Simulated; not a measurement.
A first try at a comparison of enthalpies under pressure of two structures of Mo, using the Python package of the program (0.2.0).

`mo_transition.py`:
```python
"""Enthalpies of two structures of Mo under pressure."""

import warnings

import dft
import numpy as np

ECUT = 550
K_SPACING = 0.16
OCCUPATIONS = "fermi_dirac"
WIDTH_EV = 0.1


def sc(first, a):
    return (
        dft.Lattice.cubic(a)
        .space_group(221)
        .atom(first, (0, 0, 0))
    )


def diamond(A, a):
    return (
        dft.Lattice.fcc(a)
        .space_group(227, origin_choice=1)
        .atom(A, (0, 0, 0))
        .primitive()
    )


def run_phase(name, crystal, pressure=0.0):
    calc = (
        crystal.calculation()
        .functional(dft.Functional.PBE)
        .basis(ECUT)
        .kpoints(spacing=K_SPACING)
        .occupations(OCCUPATIONS, width=WIDTH_EV)
    )
    calc = calc.relax(force_tolerance=0.03, max_steps=30, cell=True, pressure=pressure)
    return calc.run()


def volume_per_atom(outcome):
    return abs(np.linalg.det(outcome.lattice.cell_ang)) / len(outcome.lattice.sites)

warnings.simplefilter("ignore")

phases = {}
phases["sc"] = sc("Mo", 2.58)
phases["diamond"] = diamond("Mo", 5.45)

# enthalpy per atom at each pressure
pressures = [0, 20, 40, 60]
enthalpy, volume = {name: [] for name in phases}, {name: [] for name in phases}
for p in pressures:
    for name, crystal in phases.items():
        o = run_phase(name, crystal, pressure=p)
        volume[name].append(volume_per_atom(o))
        enthalpy[name].append(o.report["energy_sigma0_ev"] / len(o.lattice.sites) + p * volume[name][-1])
gap = np.array(enthalpy["diamond"]) - np.array(enthalpy["sc"])
rows = [(p, va, vb, 1000 * d) for p, va, vb, d in zip(pressures, volume["sc"], volume["diamond"], gap)]
print("   P (GPa)  V sc (A^3/atom)  V diamond (A^3/atom)  H(diamond) - H(sc) (meV/atom)")
for row in rows:
    print(f"{row[0]:10d}  {row[1]:15.3f}  {row[2]:20.3f}  {row[3]:+29.1f}")
crossings = [p0 - g0 * (p1 - p0) / (g1 - g0) for p0, p1, g0, g1 in zip(pressures, pressures[1:], gap, gap[1:]) if g0 * g1 < 0]
print("crossing near", [round(float(p), 1) for p in crossings], "GPa") if crossings else print("no crossing in this range")
```

Running `python mo_transition.py` prints:
```text
   P (GPa)  V sc (A^3/atom)  V diamond (A^3/atom)  H(diamond) - H(sc) (meV/atom)
         0           17.644                23.030                        +1079.5
        20           16.156                19.991                       +77855.7
        40           15.111                18.220                      +125676.0
        60           14.314                16.999                      +162563.7
no crossing in this range
```

No error stopped it. What is wrong with the input all the same?

The fault: the PV term multiplies GPa by cubic angstrom with no conversion to eV. The change:

```diff
--- before
+++ after
@@ -58,3 +58,3 @@
         volume[name].append(volume_per_atom(o))
-        enthalpy[name].append(o.report["energy_sigma0_ev"] / len(o.lattice.sites) + p * volume[name][-1])
+        enthalpy[name].append(o.report["energy_sigma0_ev"] / len(o.lattice.sites) + p * volume[name][-1] / 160.21766)
 gap = np.array(enthalpy["diamond"]) - np.array(enthalpy["sc"])
```

With that change:

Running `python mo_transition.py` prints:
```text
   P (GPa)  V sc (A^3/atom)  V diamond (A^3/atom)  H(diamond) - H(sc) (meV/atom)
         0           17.644                23.030                        +1079.5
        20           16.156                19.991                        +1635.5
        40           15.111                18.220                        +2062.7
        60           14.314                16.999                        +2423.1
no crossing in this range
```

Notes:
- At a fixed pressure a relaxation lowers the enthalpy F + PV, while F alone can rise.
- Only these two structures are compared, at zero temperature and with their symmetry kept; either may be hypothetical, and another phase may be lower than both. Differences under 10 to 15 meV an atom lie within the error of mesh and functional.
- The cells are prototypes set up for this calculation and needn't exist.
- Run time: 2.1 min on 1 thread of Arm Neoverse V1 (shared host), peak memory 0.51 GiB.
